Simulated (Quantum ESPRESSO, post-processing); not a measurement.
# 2H-WS2, layer by layer, part 4 of 8

Aim: screening, gap and ionisation potential of 2H-WS2 against the number of layers.

Quantum ESPRESSO 7.5; plane-wave DFT, PBE, GBRV ultrasoft pseudopotentials.

So far. Step 3 (SCF with pw.x, 1 layer: no field): The run needed 12 iterations to bring the estimated error under 1e-09 Ry; the largest force on any atom, held or free, is 0.11 eV/Å. Step 7 (Electrostatic potential, 1 layer): The slope in the vacuum is 0.100 eV/Å for an applied 0.10 V/Å, as it should be.

## Step 8: Bands along a path, 1 layer: no field

A bands run reads the converged density and follows the path given under K_POINTS.

The input, n1.f0.bands.in:

```
&control
  prefix = 'n1.f0.bands'
  outdir = './out'
  pseudo_dir = './pseudo'
  calculation = 'bands'
  tefield = .true.
  dipfield = .true.
/
&system
  ibrav = 0
  nat = 3
  ntyp = 2
  ecutwfc = 40
  ecutrho = 200
  occupations = 'smearing'
  smearing = 'fd'
  degauss = 0.004
  edir = 3
  emaxpos = 0.97
  eopreg = 0.04
  eamp = 0.0
  nbnd = 17
/
&electrons
  conv_thr = 1e-07
  mixing_beta = 0.4
  electron_maxstep = 120
  mixing_mode = 'local-TF'
/
ATOMIC_SPECIES
  S   32.0600  s_pbe_v1.4.uspp.F.UPF
  W   183.8400  w_pbe_v1.2.uspp.F.UPF
CELL_PARAMETERS angstrom
  3.15954537600000 0.00000000000000 0.00000000000000
  -1.57977268800000 2.73624656000000 0.00000000000000
  0.00000000000000 0.00000000000000 20.47562023200000
ATOMIC_POSITIONS crystal
  S   0.333333333300 0.666666666700 0.422975090900
  W   0.000000000000 0.000000000000 0.500000000000
  S   0.333333333300 0.666666666700 0.577024909100
K_POINTS crystal_b
4
  0.0000000000 0.0000000000 0.0000000000 12
  0.5000000000 0.0000000000 0.0000000000 12
  0.3333333333 0.3333333333 0.0000000000 12
  0.0000000000 0.0000000000 0.0000000000 1
```

Launch:

```console
cp -r out/n1.f0.save out/n1.f0.bands.save
cp out/n1.f0.xml out/n1.f0.bands.xml
OMP_NUM_THREADS=1 mpirun -n 4 pw.x -nk 4 -in n1.f0.bands.in > n1.f0.bands.out
```

The program printed:

```text
[banner, memory and clock lines left out]
Program PWSCF v.7.5 starts

          URL

     Presently no symmetry can be used with electric field

     Atomic positions and unit cell read from directory:
     ./out/n1.f0.bands.save/

     G-vector sticks info

     bravais-lattice index     =            0
     lattice parameter (alat)  =       5.9707  a.u.
     unit-cell volume          =    1194.5752 (a.u.)^3
     number of atoms/cell      =            3
     number of atomic types    =            2
     number of electrons       =        26.00
     number of Kohn-Sham states=           17
     kinetic-energy cutoff     =      40.0000  Ry
     charge density cutoff     =     200.0000  Ry
     Exchange-correlation= SLA  PW   PBE  PBE
                           (   1   4   3   4   0   0   0)

     celldm(1)=   5.970675  celldm(2)=   0.000000  celldm(3)=   0.000000
     celldm(4)=   0.000000  celldm(5)=   0.000000  celldm(6)=   0.000000

     crystal axes: (cart. coord. in units of alat)
               a(1) = (   1.000000   0.000000   0.000000 )
               a(2) = (  -0.500000   0.866025   0.000000 )
               a(3) = (   0.000000   0.000000   6.480559 )

     reciprocal axes: (cart. coord. in units 2 pi/alat)
               b(1) = (  1.000000  0.577350 -0.000000 )
               b(2) = (  0.000000  1.154701  0.000000 )
               b(3) = (  0.000000 -0.000000  0.154308 )

     PseudoPot. # 1 for S  read from file:
     ./pseudo/s_pbe_v1.4.uspp.F.UPF
     Pseudo is Ultrasoft + core correction, Zval =  6.0
     Generated by new atomic code, or converted to UPF format
     Using radial grid of  907 points,  6 beta functions with:
                l(1) =   0
                l(2) =   0
                l(3) =   1
                l(4) =   1
                l(5) =   2
                l(6) =   2
     Q(r) pseudized with  8 coefficients,  rinner =    1.300   1.300   1.300
                                                       1.300   1.300

     PseudoPot. # 2 for W  read from file:
     ./pseudo/w_pbe_v1.2.uspp.F.UPF
     Pseudo is Ultrasoft + core correction, Zval = 14.0
     Generated by new atomic code, or converted to UPF format
     Using radial grid of  923 points,  8 beta functions with:
                l(1) =   0
                l(2) =   0
                l(3) =   0
                l(4) =   1
                l(5) =   1
                l(6) =   2
                l(7) =   2
                l(8) =   3
     Q(r) pseudized with  6 coefficients,  rinner =    1.350   1.350   1.350
                                                       1.350   1.350   1.350
                                                       1.350

     atomic species   valence    mass     pseudopotential
     S                 6.00    32.06000     S ( 1.00)
     W                14.00   183.84000     W ( 1.00)

     No symmetry found

   Cartesian axes

     site n.     atom                  positions (alat units)
         1        S      tau(   1) = (  -0.0000000   0.5773503   2.7411150  )
         2        W      tau(   2) = (   0.0000000   0.0000000   3.2402795  )
         3        S      tau(   3) = (  -0.0000000   0.5773503   3.7394440  )

     number of k points=    37  Fermi-Dirac smearing, width (Ry)=  0.0040
                       cart. coord. in units 2pi/alat
        k(    1) = (   0.0000000   0.0000000   0.0000000), wk =   0.0540541
        k(    2) = (   0.0416667   0.0240563   0.0000000), wk =   0.0540541
        k(    3) = (   0.0833333   0.0481125   0.0000000), wk =   0.0540541
        k(    4) = (   0.1250000   0.0721688   0.0000000), wk =   0.0540541
        k(    5) = (   0.1666667   0.0962250   0.0000000), wk =   0.0540541
        k(    6) = (   0.2083333   0.1202813   0.0000000), wk =   0.0540541
        k(    7) = (   0.2500000   0.1443376   0.0000000), wk =   0.0540541
        k(    8) = (   0.2916667   0.1683938   0.0000000), wk =   0.0540541
        k(    9) = (   0.3333333   0.1924501   0.0000000), wk =   0.0540541
        k(   10) = (   0.3750000   0.2165064   0.0000000), wk =   0.0540541
        k(   11) = (   0.4166667   0.2405626   0.0000000), wk =   0.0540541
        k(   12) = (   0.4583333   0.2646189   0.0000000), wk =   0.0540541
        k(   13) = (   0.5000000   0.2886751   0.0000000), wk =   0.0540541
        k(   14) = (   0.4861111   0.3127314   0.0000000), wk =   0.0540541
        k(   15) = (   0.4722222   0.3367877   0.0000000), wk =   0.0540541
        k(   16) = (   0.4583333   0.3608439   0.0000000), wk =   0.0540541
        k(   17) = (   0.4444444   0.3849002   0.0000000), wk =   0.0540541
        k(   18) = (   0.4305556   0.4089564   0.0000000), wk =   0.0540541
        k(   19) = (   0.4166667   0.4330127   0.0000000), wk =   0.0540541
        k(   20) = (   0.4027778   0.4570690   0.0000000), wk =   0.0540541
        k(   21) = (   0.3888889   0.4811252   0.0000000), wk =   0.0540541
        k(   22) = (   0.3750000   0.5051815   0.0000000), wk =   0.0540541
        k(   23) = (   0.3611111   0.5292377   0.0000000), wk =   0.0540541
        k(   24) = (   0.3472222   0.5532940   0.0000000), wk =   0.0540541
        k(   25) = (   0.3333333   0.5773503   0.0000000), wk =   0.0540541
        k(   26) = (   0.3055556   0.5292377   0.0000000), wk =   0.0540541
        k(   27) = (   0.2777778   0.4811252   0.0000000), wk =   0.0540541
        k(   28) = (   0.2500000   0.4330127   0.0000000), wk =   0.0540541
        k(   29) = (   0.2222222   0.3849002   0.0000000), wk =   0.0540541
        k(   30) = (   0.1944444   0.3367877   0.0000000), wk =   0.0540541
        k(   31) = (   0.1666667   0.2886751   0.0000000), wk =   0.0540541
        k(   32) = (   0.1388889   0.2405626   0.0000000), wk =   0.0540541
        k(   33) = (   0.1111111   0.1924501   0.0000000), wk =   0.0540541
        k(   34) = (   0.0833333   0.1443376   0.0000000), wk =   0.0540541
        k(   35) = (   0.0555556   0.0962250   0.0000000), wk =   0.0540541
        k(   36) = (   0.0277778   0.0481125   0.0000000), wk =   0.0540541
        k(   37) = (   0.0000000   0.0000000   0.0000000), wk =   0.0540541

     Dense  grid:    57229 G-vectors     FFT dimensions: (  27,  27, 180)

     Smooth grid:    40667 G-vectors     FFT dimensions: (  25,  25, 160)

     The potential is recalculated from file :
     ./out/n1.f0.bands.save/charge-density

     negative rho (up, down):  6.887E-02 0.000E+00

     Adding external electric field

     Computed dipole along edir(3) :
        Dipole                0.0000 Ry au,          0.0001 Debye
        Dipole field          0.0000 Ry au,

        Potential amp.       -0.0000 Ry
        Total length         37.1456 bohr

[...]
-3.4072  -2.9412  -2.2391  -2.1278  -0.7755   2.2758   2.3516   2.3664
     2.4104

          k = 0.0833 0.0481 0.0000 (  5041 PWs)   bands (ev):

   -74.6502 -38.8998 -38.7501 -38.7312 -15.3425 -13.7862  -6.9144  -3.7414
    -3.3212  -3.1930  -2.3751  -2.0349  -0.8139   2.1411   2.2072   2.3342
     2.5252

          k = 0.1250 0.0722 0.0000 (  5083 PWs)   bands (ev):

   -74.6487 -38.8947 -38.7796 -38.7382 -15.2000 -13.7326  -6.7474  -4.0681
    -3.4994  -3.1841  -2.5733  -2.0038  -0.9001   1.8993   2.1710   2.2268
     2.7544

          k = 0.1667 0.0962 0.0000 (  5073 PWs)   bands (ev):

   -74.6468 -38.8877 -38.8172 -38.7468 -15.0080 -13.6607  -6.5344  -4.4472
    -3.8321  -3.0046  -2.8053  -2.0574  -1.0552   1.7100   2.1118   2.2190
     3.0173

          k = 0.2083 0.1203 0.0000 (  5084 PWs)   bands (ev):

   -74.6446 -38.8798 -38.8608 -38.7571 -14.7746 -13.5736  -6.3093  -4.8252
    -4.1790  -3.0472  -2.7962  -2.1779  -1.2796   1.6244   2.0127   2.3602
     3.2808

          k = 0.2500 0.1443 0.0000 (  5084 PWs)   bands (ev):

   -74.6422 -38.9072 -38.8711 -38.7680 -14.5100 -13.4759  -6.1517  -5.1220
    -4.5300  -3.2812  -2.5758  -2.3294  -1.5343   1.6506   1.9508   2.5700
     3.5203

          k = 0.2917 0.1684 0.0000 (  5068 PWs)   bands (ev):

   -74.6398 -38.9531 -38.8623 -38.7787 -14.2277 -13.3730  -6.2010  -5.2155
    -4.8719  -3.4945  -2.4796  -2.3626  -1.7527   1.7683   1.9410   2.8092
     3.7208

          k = 0.3333 0.1925 0.0000 (  5072 PWs)   bands (ev):

   -74.6376 -38.9955 -38.8543 -38.7888 -13.9446 -13.2720  -6.4397  -5.1881
    -5.1503  -3.6782  -2.6083  -2.1750  -1.8703   1.9502   1.9884   3.0366
     3.8766

          k = 0.3750 0.2165 0.0000 (  5084 PWs)   bands (ev):

   -74.6357 -39.0320 -38.8475 -38.7974 -13.6821 -13.1807  -6.7183  -5.4598
    -5.0858  -3.8263  -2.7075  -2.0262  -1.8587   2.0825   2.1728   3.2186
     3.9891

          k = 0.4167 0.2406 0.0000 (  5088 PWs)   bands (ev):

   -74.6342 -39.0599 -38.8422 -38.8039 -13.4652 -13.1074  -6.9581  -5.6693
    -5.0691  -3.9347  -2.7758  -1.9220  -1.7520   2.1959   2.4148   3.3386
     4.0633

          k = 0.4583 0.2646 0.0000 (  5082 PWs)   bands (ev):

   -74.6333 -39.0772 -38.8388 -38.8080 -13.3204 -13.0598  -7.1189  -5.8015
    -5.0791  -4.0007  -2.8153  -1.8615  -1.6326   2.2889   2.6364   3.4007
     4.1050

          k = 0.5000 0.2887 0.0000 (  5088 PWs)   bands (ev):

   -74.6330 -39.0831 -38.8377 -38.8095 -13.2694 -13.0433  -7.1755  -5.8468
    -5.0864  -4.0229  -2.8282  -1.8419  -1.5817   2.3248   2.7384   3.4189
     4.1183

          k = 0.4861 0.3127 0.0000 (  5102 PWs)   bands (ev):

   -74.6329 -39.0823 -38.8377 -38.8114 -13.2647 -13.0407  -7.1635  -5.8548
    -5.0820  -4.0296  -2.8252  -1.9624  -1.5013   2.3189   2.7463   3.4450
     4.0706

          k = 0.4722 0.3368 0.0000 (  5112 PWs)   bands (ev):

   -74.6328 -39.0797 -38.8373 -38.8168 -13.2508 -13.0329  -7.1275  -5.8788
    -5.0690  -4.0473  -2.8179  -2.1934  -1.3861   2.2991   2.7699   3.5216
     3.9416

          k = 0.4583 0.3608 0.0000 (  5124 PWs)   bands (ev):

   -74.6327 -39.0757 -38.8368 -38.8252 -13.2284 -13.0204  -7.0684  -5.9186
    -5.0485  -4.0696  -2.8105  -2.4702  -1.2882   2.2607   2.8089   3.6420
     3.7639

          k = 0.4444 0.3849 0.0000 (  5142 PWs)   bands (ev):

   -74.6325 -39.0701 -38.8368 -38.8360 -13.1985 -13.0038  -6.9870  -5.9734
    -5.0221  -4.0889  -2.8082  -2.7764  -1.2067   2.1984   2.8628   3.5573
     3.8086

          k = 0.4306 0.4090 0.0000 (  5130 PWs)   bands (ev):

   -74.6322 -39.0628 -38.8506 -38.8349 -13.1625 -12.9840  -6.8852  -6.0410
    -4.9923  -4.0986  -3.0999  -2.8152  -1.1336   2.1098   2.9306   3.3574
     3.9976

          k = 0.4167 0.4330 0.0000 (  5138 PWs)   bands (ev):

   -74.6319 -39.0542 -38.8665 -38.8339 -13.1224 -12.9621  -6.7649  -6.1176
    -4.9626  -4.0951  -3.4287  -2.8343  -1.0610   1.9953   3.0098   3.1716
     4.2037

          k = 0.4028 0.4571 0.0000 (  5148 PWs)   bands (ev):

   -74.6316 -39.0443 -38.8838 -38.8330 -13.0803 -12.9394  -6.6294  -6.1979
    -4.9383  -4.0772  -3.7495  -2.8664  -0.9832   1.8595   3.0097   3.0975
     4.4123

          k = 0.3889 0.4811 0.0000 (  5160 PWs)   bands (ev):

   -74.6313 -39.0334 -38.9021 -38.8320 -13.0388 -12.9174  -6.4827  -6.2761
    -4.9281  -4.0467  -4.0449  -2.9098  -0.8975   1.7106   2.8774   3.1890
     4.6084

          k = 0.3750 0.5052 0.0000 (  5156 PWs)   bands (ev):

   -74.6311 -39.0216 -38.9202 -38.8309 -13.0009 -12.8977  -6.3457  -6.3318
    -4.9483  -4.2883  -4.0078  -2.9604  -0.8065   1.5609   2.7772   3.2786
     4.7768

          k = 0.3611 0.5292 0.0000 (  5150 PWs)   bands (ev):

   -74.6309 -39.0094 -38.9375 -38.8301 -12.9697 -12.8819  -6.4011  -6.1886
    -5.0173  -4.4463  -3.9676  -3.0107  -0.7193   1.4273   2.7090   3.3579
     4.9044

          k = 0.3472 0.5533 0.0000 (  5158 PWs)   bands (ev):

   -74.6307 -38.9984 -38.9520 -38.8296 -12.9486 -12.8715  -6.4373  -6.0766
    -5.1123  -4.5153  -3.9355  -3.0502  -0.6524   1.3313   2.6710   3.4154
     4.9821

          k = 0.3333 0.5774 0.0000 (  5154 PWs)   bands (ev):

   -74.6307 -38.9931 -38.9586 -38.8294 -12.9408 -12.8677  -6.4501  -6.0324
    -5.1585  -4.5310  -3.9226  -3.0659  -0.6261   1.2956   2.6594   3.4378
     5.0073

          k = 0.3056 0.5292 0.0000 (  5156 PWs)   bands (ev):

   -74.6309 -39.0063 -38.9398 -38.8303 -12.9775 -12.8842  -6.3942  -6.1600
    -4.9985  -4.4909  -3.9772  -2.9957  -0.7348   1.4326   2.6936   3.3317
     4.9231

          k = 0.2778 0.4811 0.0000 (  5154 PWs)   bands (ev):

   -74.6317 -39.0181 -38.9098 -38.8332 -13.0973 -12.9349  -6.3244  -6.2208
    -4.7922  -4.3222  -4.1005  -2.8161  -0.9800   1.7033   2.7557   3.0506
     4.7334

          k = 0.2500 0.4330 0.0000 (  5122 PWs)   bands (ev):

   -74.6330 -39.0172 -38.8785 -38.8378 -13.3028 -13.0174  -6.3754  -5.9320
    -4.7825  -4.2184  -3.9654  -2.5912  -1.2238   1.8182   2.7706   2.7790
     4.5305

          k = 0.2222 0.3849 0.0000 (  5108 PWs)   bands (ev):

   -74.6349 -39.0021 -38.8487 -38.8445 -13.5795 -13.1242  -6.2952  -5.5432
    -4.9119  -4.2817  -3.5492  -2.3660  -1.3957   1.6569   2.5945   2.7140
     4.3586

          k = 0.1944 0.3368 0.0000 (  5094 PWs)   bands (ev):

   -74.6372 -38.9738 -38.8530 -38.8209 -13.9016 -13.2460  -6.1188  -5.1161
    -5.0836  -4.2576  -3.1579  -2.1692  -1.4912   1.4462   2.4082   2.5679
     4.1881

          k = 0.1667 0.2887 0.0000 (  5086 PWs)   bands (ev):

   -74.6399 -38.9345 -38.8628 -38.7960 -14.2402 -13.3730  -5.9754  -5.2519
    -4.6137  -4.1027  -2.8773  -2.0192  -1.5051   1.3647   2.2034   2.3914
     3.9597

          k = 0.1389 0.2406 0.0000 (  5074 PWs)   bands (ev):

   -74.6427 -38.8882 -38.8729 -38.7746 -14.5693 -13.4961  -6.1009  -5.0679
    -4.2387  -3.7454  -2.8098  -1.9253  -1.3830   1.4327   2.0597   2.2357
     3.6520

          k = 0.1111 0.1925 0.0000 (  5070 PWs)   bands (ev):

   -74.6455 -38.8827 -38.8400 -38.7569 -14.8671 -13.6076  -6.3769  -4.6751
    -3.9318  -3.2648  -2.9310  -1.8895  -1.1600   1.5896   2.0461   2.1373
     3.2898

          k = 0.0833 0.1443 0.0000 (  5056 PWs)   bands (ev):

   -74.6479 -38.8915 -38.7948 -38.7430 -15.1165 -13.7012  -6.6502  -4.2355
    -3.6111  -3.1174  -2.8116  -1.9110  -0.9573   1.8018   2.1178   2.1547
     2.9212

          k = 0.0556 0.0962 0.0000 (  5036 PWs)   bands (ev):

   -74.6498 -38.8982 -38.7579 -38.7331 -15.3041 -13.7717  -6.8686  -3.8326
    -3.2858  -3.2762  -2.4646  -1.9885  -0.8338   2.0694   2.1751   2.2966
     2.6024

          k = 0.0278 0.0481 0.0000 (  5018 PWs)   bands (ev):

   -74.6510 -38.9026 -38.7336 -38.7273 -15.4205 -13.8154  -7.0078  -3.5429
    -3.3976  -2.9739  -2.2573  -2.1098  -0.7792   2.2650   2.3255   2.3860
     2.4009

          k = 0.0000 0.0000 0.0000 (  5033 PWs)   bands (ev):

   -74.6514 -38.9041 -38.7255 -38.7255 -15.4599 -13.8303  -7.0555  -3.4364
    -3.4364  -2.8277  -2.1902  -2.1902  -0.7650   2.3093   2.3093   2.4380
     2.4380

     XML data file, pseudopotentials, collected wavefunctions

                                        0.00s GPU  (     276 calls)
```

Run time: 11 s. Hardware: 4 MPI ranks of Arm Neoverse V1, shared host; peak memory 0.3 GiB; 43 s of CPU time.

Read from the output:

```
dipole along the normal              : 2.08e-5 e·Å
valence top, on the run's zero       : -0.6261 eV
conduction bottom, on the run's zero : 1.296 eV
```

Band numbers count within the set of bands kept for display. The electronic bands at the labelled points (eV, zero at the highest filled level of the SCF mesh; v1 is the highest filled band, c1 the lowest empty one):

```
  point     v4     v3     v2     v1    c1    c2    c3    c4
      Γ  -2.20  -1.56  -1.56  -0.14  2.94  2.94  3.06  3.06
halfway  -2.66  -1.95  -1.70  -0.91  2.28  2.58  3.20  4.15
      M  -3.40  -2.20  -1.22  -0.96  2.95  3.36  4.04  4.74
halfway  -3.47  -2.80  -2.21  -0.44  2.62  3.64  3.80  4.83
      K  -3.91  -3.30  -2.44   0.00  1.92  3.29  4.06  5.63
halfway  -3.48  -2.25  -1.39  -0.88  1.99  2.83  3.02  4.59
      Γ  -2.20  -1.56  -1.56  -0.14  2.94  2.94  3.06  3.06
```

Along this path the valence top lies at K and the conduction bottom at K.

## Step 9: Polarisability from the dipole between 0 and 0.1 V/A, 1 layer

This step gave:

* change of slope in the vacuum: 0.10000 eV/Å
* polarisability a cell: 3.517 Å³
* sheet polarisability 4πα/A: 5.112 Å

Change of the potential energy, second field less first against z:

z (Å), change of the potential energy, second field less first (eV) and a bar from the least value:
```
      0.0     -0.384 #######
      0.5     -0.718 
      1.0     -0.668 #
      1.5     -0.618 ##
      2.0     -0.568 ###
      2.5     -0.518 ####
      3.0     -0.468 #####
      3.5     -0.418 ######
      4.0     -0.368 ########
      4.5     -0.318 #########
      5.0     -0.268 ##########
      5.5     -0.218 ###########
      6.0     -0.169 ############
      6.5     -0.121 #############
      7.0     -0.077 ##############
      7.5     -0.041 ###############
      8.0     -0.019 ###############
      8.5     -0.010 ###############
      9.0     -0.006 ###############
      9.5     -0.004 ###############
     10.0     -0.002 ###############
     10.5      0.002 ################
     11.0      0.004 ################
     11.5      0.005 ################
     12.0      0.010 ################
     12.5      0.019 ################
     13.0      0.042 ################
     13.5      0.079 #################
     14.0      0.124 ##################
     14.5      0.172 ###################
     15.0      0.221 ####################
     15.5      0.271 #####################
     16.0      0.321 ######################
     16.5      0.371 ########################
     17.0      0.421 #########################
     17.5      0.471 ##########################
     18.0      0.521 ###########################
     18.5      0.571 ############################
     19.0      0.621 #############################
     19.5      0.671 ##############################
     20.0      0.461 #########################
```

(Continued in part 5 of 8.)

[Logs are printed without paths, hosts, clocks, repeated set-up lines and the standing remarks that a program may print on its own settings, such as how far it seeks lower states.]

[Hosts, paths, dates, database ids (printed as entryN), source tags and the programs' standing remarks are cut or masked in the printed files.]

[Maps of the electrostatic potential energy from the unnamed code leave out the sawtooth potential of an applied field or a dipole correction, so their vacuum need not be flat; planar profiles and work functions include it.]
